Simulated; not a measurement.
# ThAs (WC type): how the settings move a single-point run

How sensitive is a single-point run of ThAs (WC type) to its settings? A reference run comes first, then five runs with altered input.

Method: reference: DFT PBEsol, scalar-relativistic, plane waves, PAW.

### Step 1. The starting structure

Symmetry: P-6m2, No. 187, hexagonal system. The conventional cell has a = 3.984 Å, b = 3.984 Å, c = 3.853 Å, α = 90.00°, β = 90.00°, γ = 120.00°. Th (site symmetry -6m2) is surrounded by 6 As at 3.00 Å. Around As (site symmetry -6m2) lie 6 Th at 3.00 Å.

Coordinates:

```xyz
2
Lattice="3.9841 0.0000 0.0000 -1.9921 3.4503 0.0000 0.0000 0.0000 3.8528" Properties=species:S:1:pos:R:3 pbc="T T T"
Th    0.0000    0.0000    0.0000
As    1.9921    1.1501    1.9264
```

### Step 2. Baseline

File input.yaml:

```yaml
crystal:
  lattice:
    - [3.9841124782, 0.0, 0.0]
    - [-1.9920562391, 3.4503426176, 0.0]
    - [0.0, 0.0, 3.8528349723]
  atoms:
    - { symbol: Th, position: [0.0, 0.0, 0.0] }
    - { symbol: As, position: [0.6666666667, 0.3333333333, 0.5] }
basis:
  ecutwfc: 420
  ecutrho_ratio: 4
kpoints:
  mp_grid: { grid: [10, 10, 8] }
  band_path:
    path:
      - [[0.0, 0.0, 0.0], [0.5, 0.0, 0.0], [0.33333333, 0.33333333, 0.0], [0.0, 0.0, 0.0], [0.0, 0.0, 0.5], [0.5, 0.0, 0.5], [0.33333333, 0.33333333, 0.5], [0.0, 0.0, 0.5]]
      - [[0.5, 0.0, 0.5], [0.5, 0.0, 0.0]]
      - [[0.33333333, 0.33333333, 0.5], [0.33333333, 0.33333333, 0.0]]
    npoints: 14
hamiltonian:
  xc: pbesol
scf:
  occupations: { method: gaussian, width: 0.05 }
  n_extra_bands: 12
output:
  forces: true
  stress: true
  eigenvalues: true
  populations: true
  hubbard: { sites: [{ species: Th, l: f }] }
  dos: { projected: true, de: 0.02, nscf_kmesh: { grid: [15, 15, 12] } }
  bader: false
  write_density: true
  write_potential: true
  elf: true
  volumetric_format: npy
```

Command:

```bash
> dft run input.yaml --threads 4 --pin off --max-ram 4096MiB --backend cpu --events-out ev --progress --plain --runs-dir out
```

From the output:

```text
[...]
Basis set: ecut = 420 eV, 1057 PW (Γ), exchange–correlation on 54×54×54 points (8 copies of the dense FFT grid, shifted against one another)
[...]
k-points: 70 of 800 (time reversal used)
[...]
SCF iter   1: F=—  HF=-17871.400131 eV  |F-HF|=—  |Δ(HF+E_count)|=         —  Δρ=6.90e-3  dr2=1.57e-2  ethr=1.77e-3  ⟨swp⟩=6.0  Hψ=8119  notcnv=0  defer=56
preconditioner: auto → none  [metal: Δε(μ)=0.029 eV  Ē_g=12.845 eV  σ=0.050 eV  W_gap=0.29  n_scr=8 (ndim 8)  ℏωp=19.8 eV  f_vac=0.000  D(μ)=2.53/eV (n_scr^D=20)  sad-step TF]
SCF iter   2: F=—  HF=-17871.400987 eV  |F-HF|=—  |Δ(HF+E_count)|=   8.56e-4  Δρ=4.19e-3  dr2=7.50e-3  ethr=5.81e-5  ⟨swp⟩=1.1  Hψ=2390  notcnv=0  defer=90
[...]
SCF iter   5: F=—  HF=-17871.400886 eV  |F-HF|=—  |Δ(HF+E_count)|=   7.42e-6  Δρ=2.62e-5  dr2=2.29e-7  ethr=2.29e-8  ⟨swp⟩=2.0  Hψ=2375  notcnv=0  defer=90
SCF iter   6: F=-17871.400886 eV  HF=-17871.400886 eV  |F-HF|=1.54e-8  |Δ(HF+E_count)|=   8.97e-9  Δρ=7.37e-6  dr2=2.41e-8  ethr=3.70e-10  ⟨swp⟩=13.6  Hψ=11240  notcnv=0
[...]
SCF converged after 6 iterations
Free energy (F): -17871.400886 eV
[...]
E sigma→0 (E₀):  -17871.399294 eV
[...]
Fermi energy:    13.592954 eV
[...]
  P = ⅓ Tr σ = 0.0002 GPa (0.002 kbar)
[...]
```

Run time: 9.6 s. Hardware: 4 threads of Arm Neoverse V1, shared host; peak memory 0.46 GiB.

### Step 3. Variant: ecutwfc 200 eV, xc_grid 4

File input.yaml:

```yaml
crystal:
  lattice:
    - [3.984112478168, 0.0, 0.0]
    - [-1.992056239084, 3.450342617628, 0.0]
    - [0.0, 0.0, 3.8528349723]
  atoms:
    - { symbol: Th, position: [-3.700743415525e-17, 0.0, 0.0] }
    - { symbol: As, position: [0.6666666666667, 0.3333333333333, 0.5] }
basis:
  ecutwfc: "200 eV"
  ecutrho_ratio: 4
  xc_grid: 4
kpoints:
  mp_grid: { grid: [10, 10, 8] }
hamiltonian:
  xc: pbesol
scf:
  occupations: { method: gaussian, width: 0.05 }
output:
  forces: true
  stress: true
```

Command:

```bash
> dft run input.yaml --threads 4 --pin off --max-ram 4096MiB --backend cpu --events-out ev --progress --plain --runs-dir out
```

Log, shortened:

```text
Warning: basis.ecutwfc = 200 eV is below the records' recommended 420 eV, and the density's cutoff is lower with it unless basis.ecutrho_ratio is high enough to keep the records' density cutoff: compare with a run at a higher cutoff
Warning: basis.ecutrho_ratio = 4 (ecutrho = 800 eV) is below the records' recommended 1680 eV
Warning: RAYON_NUM_THREADS=4 ignored (pool sized by the plan → 4); use --threads N
[...]
Pseudopotentials: kind: paw
Pseudopotential: Th, paw, valence charge 12, recommended cutoff 420 eV (normal), Th.paw
Pseudopotential: As, paw, valence charge 15, recommended cutoff 420 eV (normal), As.paw
Functional definition: PBEsol
[...]
Crystal: 2 atoms, lattice volume = 52.963 Å³
Basis set: ecut = 200 eV, 327 PW (Γ), exchange–correlation on 80×80×72 points (64 copies of the dense FFT grid, shifted against one another)
Bands: 18, of which v1, the nominal top of the filled ones, is band 14 counted from 1 (13 counted from 0)
Symmetry: 12 space group operations
Space group: P-6m2 (ITA 187), of the structure as read, at distance tolerance 3.8e-5 Å
k-points: 70 of 800 (time reversal used)
[...]
SCF iter   1: F=—  HF=-17865.995019 eV  |F-HF|=—  |Δ(HF+E_count)|=         —  Δρ=1.98e-2  dr2=1.11e-1  ethr=1.77e-3  ⟨swp⟩=3.9  Hψ=4885  notcnv=0
[...]
SCF iter   7: F=-17864.955363 eV  HF=-17864.955363 eV  |F-HF|=9.19e-9  |Δ(HF+E_count)|=   8.23e-8  Δρ=7.89e-6  dr2=2.17e-8  ethr=3.70e-10  ⟨swp⟩=4.2  Hψ=4341  notcnv=0
[...]
SCF converged after 7 iterations
Free energy (F): -17864.955363 eV
[...]
E sigma→0 (E₀):  -17864.954075 eV
Entropy (-TS):   -0.002575 eV (-1.288 meV/atom)
Fermi energy:    13.661296 eV
[...]
--- Forces (eV/Å), atoms counted from 1 ---
  atom   1  Th    -0.00000000     0.00000000    -0.00000000
  atom   2  As     0.00000000    -0.00000000     0.00000000
[...]
--- Stress (GPa, compression-positive) ---
       -0.799137      -0.000000      -0.000000
       -0.000000      -0.799137      -0.000000
       -0.000000      -0.000000      -1.803540
  P = ⅓ Tr σ = -1.1339 GPa (-11.339 kbar)
```

It took 0.91 s on 4 threads of Arm Neoverse V1, shared host; peak memory 0.34 GiB.

Changing the cutoff and numerical grids moves the energy by +3.22 eV/atom, and the pressure goes from 0.0 to -1.1 GPa. The log warns that the cutoff is under what these potentials recommend, so the shift holds truncation error. These settings are too coarse to quote as the system's properties.

### Step 4. Changing settings: xc r2scan

File input.yaml:

```yaml
crystal:
  lattice:
    - [3.984112478168, 0.0, 0.0]
    - [-1.992056239084, 3.450342617628, 0.0]
    - [0.0, 0.0, 3.8528349723]
  atoms:
    - { symbol: Th, position: [-3.700743415525e-17, 0.0, 0.0] }
    - { symbol: As, position: [0.6666666666667, 0.3333333333333, 0.5] }
basis:
  ecutwfc: 420
  ecutrho_ratio: 4
kpoints:
  mp_grid: { grid: [10, 10, 8] }
hamiltonian:
  xc: r2scan
scf:
  occupations: { method: gaussian, width: 0.05 }
output:
  forces: true
  stress: true
```

Command:

```bash
> dft run input.yaml --threads 4 --pin off --max-ram 4096MiB --backend cpu --events-out ev --progress --plain --runs-dir out
```

Log, shortened:

```text
Warning: basis.ecutwfc = 420 eV is below the records' recommended 500 eV, and the density's cutoff is lower with it unless basis.ecutrho_ratio is high enough to keep the records' density cutoff: compare with a run at a higher cutoff
Warning: basis.ecutrho_ratio = 4 (ecutrho = 1680 eV) is below the records' recommended 2000 eV
Warning: RAYON_NUM_THREADS=4 ignored (pool sized by the plan → 4); use --threads N
[...]
[... 1 set-up line as earlier in the session ...]
Pseudopotential: Th, paw, valence charge 12, recommended cutoff 500 eV (meta_gga), Th.paw
Pseudopotential: As, paw, valence charge 15, recommended cutoff 500 eV (meta_gga), As.paw
Functional definition: r2SCAN
[...]
Crystal: 2 atoms, lattice volume = 52.963 Å³
Basis set: ecut = 420 eV, 1057 PW (Γ), exchange–correlation on 108×108×108 points (64 copies of the dense FFT grid, shifted against one another)
Bands: 18, of which v1, the nominal top of the filled ones, is band 14 counted from 1 (13 counted from 0)
[... 2 set-up lines as earlier in the session ...]
k-points: 70 of 800 (time reversal used)
[...]
SCF iter   1: F=—  HF=-18111.679093 eV  |F-HF|=—  |Δ(HF+E_count)|=         —  Δρ=9.30e-3  dr2=6.57e-2  dr2_τ=1.11e-2  ethr=1.77e-3  ⟨swp⟩=4.1  Hψ=5204  notcnv=0
[...]
SCF iter   7: F=-18111.745948 eV  HF=-18111.745948 eV  |F-HF|=2.49e-8  |Δ(HF+E_count)|=   9.25e-7  Δρ=4.90e-6  dr2=9.65e-9  dr2_τ=3.38e-10  ethr=3.70e-10  ⟨swp⟩=5.5  Hψ=4947  notcnv=0
[...]
SCF converged after 7 iterations
Free energy (F): -18111.745948 eV
[...]
E sigma→0 (E₀):  -18111.744428 eV
Entropy (-TS):   -0.003040 eV (-1.520 meV/atom)
Fermi energy:    13.871435 eV
[...]
--- Forces (eV/Å), atoms counted from 1 ---
  atom   1  Th    -0.00000000     0.00000000    -0.00000000
  atom   2  As     0.00000000    -0.00000000     0.00000000
[...]
--- Stress (GPa, compression-positive) ---
        3.864930      -0.000000      -0.000000
       -0.000000       3.864930       0.000000
       -0.000000       0.000000       3.631845
  P = ⅓ Tr σ = 3.7872 GPa (37.872 kbar)
```

Wall time 3.1 s (4 threads of Arm Neoverse V1, shared host); peak memory 0.49 GiB.

Total energies don't compare across a change of functional; the pressure goes from 0.0 to 3.8 GPa. The cutoff is under what these potentials recommend, as the log warns, so basis error is mixed in.

### Step 5. Changing settings: hubbard.sites [{species: Th, l: f, u_eff: 5.0}], hubbard.double_counting fll, accuracy medium

File input.yaml:

```yaml
crystal:
  lattice:
    - [3.984112478168, 0.0, 0.0]
    - [-1.992056239084, 3.450342617628, 0.0]
    - [0.0, 0.0, 3.8528349723]
  atoms:
    - { symbol: Th, position: [-3.700743415525e-17, 0.0, 0.0] }
    - { symbol: As, position: [0.6666666666667, 0.3333333333333, 0.5] }
basis:
  ecutwfc: 420
  ecutrho_ratio: 4
kpoints:
  mp_grid: { grid: [10, 10, 8] }
hamiltonian:
  xc: pbesol
  hubbard: { sites: [{ species: Th, l: f, u_eff: 5.0 }], double_counting: fll }
scf:
  occupations: { method: gaussian, width: 0.05 }
output:
  forces: true
  stress: true
accuracy: medium
```

Command:

```bash
> dft run input.yaml --threads 4 --pin off --max-ram 4096MiB --backend cpu --events-out ev --progress --plain --runs-dir out
```

Log, shortened:

```text
Warning: RAYON_NUM_THREADS=4 ignored (pool sized by the plan → 4); use --threads N
Th: projections on atomic orbitals take those of the free atom [Xe 4f14 5d10] 5f0 6s2 6p6 6d2 7s2, of charge +0.00 (hamiltonian.pseudopotentials.projection_atoms); the dataset's partial waves leave at most 9.8e-5 of an orbital's norm unspanned inside its sphere
As: projections on atomic orbitals take those of the free atom [Ar] 3d10 4s2 4p3, of charge +0.00 (hamiltonian.pseudopotentials.projection_atoms); the dataset's partial waves leave at most 1.7e-6 of an orbital's norm unspanned inside its sphere
[...]
[... 4 set-up lines as earlier in the session ...]
[...]
Crystal: 2 atoms, lattice volume = 52.963 Å³
[...]
[... 2 set-up lines as earlier in the session ...]
k-points: 70 of 800 (time reversal used)
[...]
SCF iter   1: F=—  HF=-17870.754916 eV  |F-HF|=—  |Δ(HF+E_count)|=         —  Δρ=3.55e-2  dr2=5.91e-1  ethr=2.17e-3  ⟨swp⟩=1.0  Hψ=6962  notcnv=0
[...]
SCF iter   8: F=-17870.531529 eV  HF=-17870.531529 eV  |F-HF|=4.62e-10  |Δ(HF+E_count)|=   3.99e-8  Δρ=2.46e-6  dr2=1.44e-9  ethr=3.70e-10  ⟨swp⟩=5.0  Hψ=4583  notcnv=0
[...]
SCF converged after 8 iterations
Free energy (F): -17870.531529 eV
[...]
E sigma→0 (E₀):  -17870.529952 eV
Entropy (-TS):   -0.003153 eV (-1.577 meV/atom)
Fermi energy:    13.744558 eV
[...]
--- Forces (eV/Å), atoms counted from 1 ---
  atom   1  Th     0.00000000     0.00000000    -0.00000000
  atom   2  As     0.00000000    -0.00000000     0.00000000
[...]
--- Stress (GPa, compression-positive) ---
        3.219654       0.000000      -0.000000
        0.000000       3.219654       0.000000
       -0.000000       0.000000       3.483055
  P = ⅓ Tr σ = 3.3075 GPa (33.075 kbar)
Occupation matrices written to <dir>
```

It took 2.9 s on 4 threads of Arm Neoverse V1, shared host; peak memory 0.49 GiB.

Changing the Hubbard U and accuracy level moves the energy by +434.7 meV/atom, and the pressure goes from 0.0 to 3.3 GPa. The U term adds an energy of its own, so the shift says nothing about which run is better.

### Step 6. Changing settings: eigensolver.kind davidson

File input.yaml:

```yaml
crystal:
  lattice:
    - [3.984112478168, 0.0, 0.0]
    - [-1.992056239084, 3.450342617628, 0.0]
    - [0.0, 0.0, 3.8528349723]
  atoms:
    - { symbol: Th, position: [-3.700743415525e-17, 0.0, 0.0] }
    - { symbol: As, position: [0.6666666666667, 0.3333333333333, 0.5] }
basis:
  ecutwfc: 420
  ecutrho_ratio: 4
kpoints:
  mp_grid: { grid: [10, 10, 8] }
hamiltonian:
  xc: pbesol
scf:
  occupations: { method: gaussian, width: 0.05 }
  eigensolver: { kind: davidson }
output:
  forces: true
  stress: true
```

Command:

```bash
> dft run input.yaml --threads 4 --pin off --max-ram 4096MiB --backend cpu --events-out ev --progress --plain --runs-dir out
```

Log, shortened:

```text
Warning: RAYON_NUM_THREADS=4 ignored (pool sized by the plan → 4); use --threads N
[...]
[... 4 set-up lines as earlier in the session ...]
[...]
Crystal: 2 atoms, lattice volume = 52.963 Å³
Basis set: ecut = 420 eV, 1057 PW (Γ), exchange–correlation on 54×54×54 points (8 copies of the dense FFT grid, shifted against one another)
Bands: 18, of which v1, the nominal top of the filled ones, is band 14 counted from 1 (13 counted from 0)
[... 2 set-up lines as earlier in the session ...]
k-points: 70 of 800 (time reversal used)
[...]
SCF iter   1: F=—  HF=-17871.397480 eV  |F-HF|=—  |Δ(HF+E_count)|=         —  Δρ=6.83e-3  dr2=1.54e-2  ethr=1.77e-3  ⟨swp⟩=5.7  Hψ=5624  notcnv=0
[...]
SCF iter   6: F=-17871.400886 eV  HF=-17871.400886 eV  |F-HF|=5.16e-8  |Δ(HF+E_count)|=   2.53e-7  Δρ=8.29e-6  dr2=6.48e-8  ethr=8.72e-10  ⟨swp⟩=5.9  Hψ=4359  notcnv=0  defer=4
[...]
SCF converged after 6 iterations
Free energy (F): -17871.400886 eV
[...]
E sigma→0 (E₀):  -17871.399294 eV
Entropy (-TS):   -0.003184 eV (-1.592 meV/atom)
Fermi energy:    13.593000 eV
[...]
--- Forces (eV/Å), atoms counted from 1 ---
  atom   1  Th    -0.00000000     0.00000000    -0.00000000
  atom   2  As     0.00000000    -0.00000000     0.00000000
[...]
--- Stress (GPa, compression-positive) ---
        0.010928      -0.000000      -0.000000
       -0.000000       0.010928      -0.000000
       -0.000000      -0.000000      -0.021283
  P = ⅓ Tr σ = 0.0002 GPa (0.002 kbar)
```

It took 2.4 s on 4 threads of Arm Neoverse V1, shared host; peak memory 0.38 GiB.

Same state: the changed solver leaves the energy within 0.5 meV/atom.

### Step 7. Again, with mp_grid.grid [12, 12, 10]

File input.yaml:

```yaml
crystal:
  lattice:
    - [3.984112478168, 0.0, 0.0]
    - [-1.992056239084, 3.450342617628, 0.0]
    - [0.0, 0.0, 3.8528349723]
  atoms:
    - { symbol: Th, position: [-3.700743415525e-17, 0.0, 0.0] }
    - { symbol: As, position: [0.6666666666667, 0.3333333333333, 0.5] }
basis:
  ecutwfc: 420
  ecutrho_ratio: 4
kpoints:
  mp_grid: { grid: [12, 12, 10] }
hamiltonian:
  xc: pbesol
scf:
  occupations: { method: gaussian, width: 0.05 }
output:
  forces: true
  stress: true
  write_density: true
  write_potential: true
  elf: true
  volumetric_format: npy
```

Command:

```bash
> dft run input.yaml --threads 4 --pin off --max-ram 4096MiB --backend cpu --events-out ev --progress --plain --runs-dir out
```

Log, shortened:

```text
Warning: RAYON_NUM_THREADS=4 ignored (pool sized by the plan → 4); use --threads N
[...]
[... 4 set-up lines as earlier in the session ...]
[...]
Crystal: 2 atoms, lattice volume = 52.963 Å³
Basis set: ecut = 420 eV, 1057 PW (Γ), exchange–correlation on 54×54×54 points (8 copies of the dense FFT grid, shifted against one another)
Bands: 18, of which v1, the nominal top of the filled ones, is band 14 counted from 1 (13 counted from 0)
[... 2 set-up lines as earlier in the session ...]
k-points: 114 of 1440 (time reversal used)
[...]
SCF iter   1: F=—  HF=-17871.398087 eV  |F-HF|=—  |Δ(HF+E_count)|=         —  Δρ=6.81e-3  dr2=1.45e-2  ethr=1.77e-3  ⟨swp⟩=4.1  Hψ=8204  notcnv=0
[...]
SCF iter   6: F=-17871.399634 eV  HF=-17871.399634 eV  |F-HF|=1.46e-8  |Δ(HF+E_count)|=   1.24e-9  Δρ=7.51e-6  dr2=2.98e-8  ethr=3.70e-10  ⟨swp⟩=11.4  Hψ=15690  notcnv=0
[...]
SCF converged after 6 iterations
Free energy (F): -17871.399634 eV
[...]
E sigma→0 (E₀):  -17871.398291 eV
Entropy (-TS):   -0.002687 eV (-1.343 meV/atom)
Fermi energy:    13.591829 eV
[...]
--- Forces (eV/Å), atoms counted from 1 ---
  atom   1  Th    -0.00000000     0.00000000    -0.00000000
  atom   2  As     0.00000000    -0.00000000     0.00000000
[...]
--- Stress (GPa, compression-positive) ---
       -0.020651      -0.000000      -0.000000
       -0.000000      -0.020651      -0.000000
       -0.000000      -0.000000       0.176779
  P = ⅓ Tr σ = 0.0452 GPa (0.452 kbar)
--- Band table (eV; the first three rows and the last of 114) ---
  k-point 0: bands = ["-26.0348", "-21.2428", "-21.2428", "-21.2354", "-21.2232", "-21.2232", "-3.6670", "-3.6670", "-3.6648", "2.1986", "11.7610", "11.7610", "12.0032", "12.9495", "14.0002", "15.3278", "15.3278", "15.5713"]
[...]
```

Run time: 3.9 s. Hardware: 4 threads of Arm Neoverse V1, shared host; peak memory 0.46 GiB.

Changing the k-point mesh moves the energy by +0.6 meV/atom. The energy is not variational in the mesh, so the sign tells nothing.

### Step 8. Comparison

| run | ending | energy change | pressure (GPa) | gap (eV) | force (eV/Å) | cycles | time |
| --- | --- | --- | --- | --- | --- | --- | --- |
| reference | converged | 0 | 0.0 | 0.00 | 0.00 | 6 | 9.6 s (other work) |
| 1: ecutwfc 200 eV, xc_grid 4 | converged | +3.22 eV/atom | -1.1 | 0.00 | 0.00 | 7 | 0.91 s |
| 2: xc r2scan | converged | not comparable | 3.8 | 0.00 | 0.00 | 7 | 3.1 s |
| 3: hubbard.sites [{species: Th, l: f, u_eff: 5.0}], hubbard.double_counting fll, accuracy medium | converged | +434.7 meV/atom (with the U term) | 3.3 | 0.00 | 0.00 | 8 | 2.9 s |
| 4: eigensolver.kind davidson | converged | 0.0 meV/atom | 0.0 | 0.00 | 0.00 | 6 | 2.4 s |
| 5: mp_grid.grid [12, 12, 10] | converged | +0.6 meV/atom | 0.0 | 0.00 | 0.00 | 6 | 3.9 s |

Times don't compare one to one where runs were asked for different outputs or read a saved state (see the inputs); cycles count all SCF loops of a run, searches for a lower state included, where those made up much of it.

Residual by cycle in the longest SCF loop of each run; runs are numbered as in the table. The quantity is the density residual dr2, in eV.

| cycle | reference | run 1 | run 2 | run 3 | run 4 | run 5 |
| --- | --- | --- | --- | --- | --- | --- |
| 1 | 0.0157 | 0.111 | 0.0657 | 0.591 | 0.0154 | 0.0145 |
| 2 | 0.0075 | 0.0847 | 0.0207 | 0.218 | 0.00532 | 0.0045 |
| 3 | 6.2e-5 | 0.0559 | 0.00194 | 0.032 | 2.1e-4 | 2.0e-4 |
| 4 | 6.2e-6 | 8.2e-4 | 1.8e-4 | 8.0e-4 | 1.3e-5 | 1.0e-5 |
| 5 | 2.3e-7 | 1.7e-5 | 1.2e-5 | 5.8e-5 | 2.3e-7 | 2.6e-7 |
| 6 | 2.4e-8 | 7.5e-7 | 5.2e-7 | 4.6e-6 | 6.5e-8 | 3.0e-8 |
| 7 | - | 2.2e-8 | 9.7e-9 | 1.4e-7 | - | - |
| 8 | - | - | - | 1.4e-9 | - | - |

What this shows: Among the runs that keep the physical model, «ecutwfc 200 eV, xc_grid 4» moves the energy most (+3.22 eV/atom) and «eigensolver.kind davidson» least (0.0 meV/atom). The pressure spans 0.0 to 3.3 GPa over the reference and the variants of the same charge on sound settings (3 of 5 variants). Of the variants on the same hardware and with the same outputs the dearest is «xc r2scan» (3.1 s), the cheapest «ecutwfc 200 eV, xc_grid 4» (0.91 s), on a shared host.
